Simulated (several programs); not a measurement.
## What each method gives for K2S (antifluorite)

Measured values to be reproduced:
- volume: 33.85 Å³ an atom (from the lattice constants; cubic lattice constant; a printed reference work on crystal structures of fluorite and antifluorite compounds)

K2S (antifluorite), relaxed with r2SCAN in the unnamed code, was computed with several methods. The symmetry is Fm-3m (No. 225, cubic); a = 7.406 Å in the conventional setting, 33.84 Å³ an atom. Around S lie 8 K at 3.21 Å; around K lie 4 S at 3.21 Å. No spin polarisation and no zero-point or thermal motion.

```
CELL_PARAMETERS angstrom
0.00000 3.70276 3.70276
3.70276 0.00000 3.70276
3.70276 3.70276 0.00000
ATOMIC_POSITIONS crystal
S 0.00000 0.00000 0.00000
K 0.25000 0.25000 0.25000
K 0.75000 0.75000 0.75000
```

Gaps and times are for a single point on this cell; volume and bulk modulus come from each method's own relaxation or energy curve at fixed shape. Times are rough, from shared hosts (Arm Neoverse V1; NVIDIA H100 80GB HBM3). Each method has its own mesh and cell size. A dagger marks a closed or tiny gap in a crystal that DFT finds insulating: a failure of the method or a wrong SCF state. A star marks a curve whose lowest point is an end point. PM6 (MOPAC), PM7 (MOPAC), GFN1-xTB (tblite), GFN2-xTB (tblite) treat a cluster of cells at its zone centre, which samples few k points: where these miss a band edge, the gap comes out too large for that reason alone. Gaps from k meshes are read at a limited set of points (mesh, symmetry points, PBE's band edges), so each method's own least gap may be somewhat smaller. xTB and the PM methods were fitted mostly to molecules, and can miss a solid's gap by electronvolts. Minimal bases can be far off for gaps. Times of the plane-wave ladder aren't listed, since it ran on unlike processors and cards. GLLB-SC's gap includes the derivative discontinuity. G0W0 is at finite bands, cutoff and mesh. d marks a direct gap, i an indirect one (no mark: not told apart), a dash a value that wasn't computed or didn't pass its checks.

```
                               method              kind       gap (eV)  own volume (Å³/atom)  bulk modulus (GPa)  atoms computed  processor time
 light PBE (260 eV and a coarse mesh)  light plane-wave         2.36 i                     –                   –               3          0.76 s
                                  PBE         semilocal         2.38 i                 34.58                  18               3               –
                    GFN1-xTB (tblite)     tight binding          0.00†                30.62*                 20*         cluster               –
                               r2SCAN         semilocal         2.75 i                 33.84                  20               3               –
                          PM6 (MOPAC)    semi-empirical           7.90                     –                   –         cluster               –
                    GFN2-xTB (tblite)     tight binding          0.04†                     –                   –         cluster               –
                          PM7 (MOPAC)    semi-empirical           9.00                     –                   –         cluster               –
                       PBE/SZV (CP2K)       small basis  overlap 0.06†                     –                   –               3               –
               PBE/single zeta (GPAW)       small basis         1.76 d                     –                   –               3               –
G0W0@r2SCAN (180 eV screening cutoff)         many-body           4.21                     –                   –               3               –
                       GLLB-SC (GPAW)   model potential           6.03                     –                   –               3               –
                      PBE/DZVP (CP2K)       small basis         2.46 i                 34.73                  19               3               –
   G0W0@PBE (260 eV screening cutoff)         many-body           4.00                     –                   –               3               –
                                HSE06            hybrid         3.31 i                     –                   –               3               –
                                 PBE0            hybrid         4.01 i                     –                   –               3               –
 G0W0@HSE06 (180 eV screening cutoff)         many-body           4.53                     –                   –               3               –
  G0W0@PBE0 (180 eV screening cutoff)         many-body           4.79                     –                   –               3               –
```

Against HSE06 (3.31 eV) and with closed or daggered gaps left aside, the nearest gap at the points sampled is that of r2SCAN (-0.56 eV) and the farthest that of PM7 (MOPAC) (+5.69 eV). HSE06 is only a yardstick of convenience, and nearness to it can be luck.

Volumes against r2SCAN's: PBE +2.2 %, PBE/DZVP (CP2K) +2.6 %.

Comparison with experiment:
- Volume, measured 33.85 Å³ an atom: PBE +2.2 %, r2SCAN 0.0 %, PBE/DZVP (CP2K) +2.6 %.
The calculations are for a static lattice; samples hold vibrations, temperature and, in optical gaps, excitons. A measured value is shown where most reports agree with it, and only for the quantities listed.
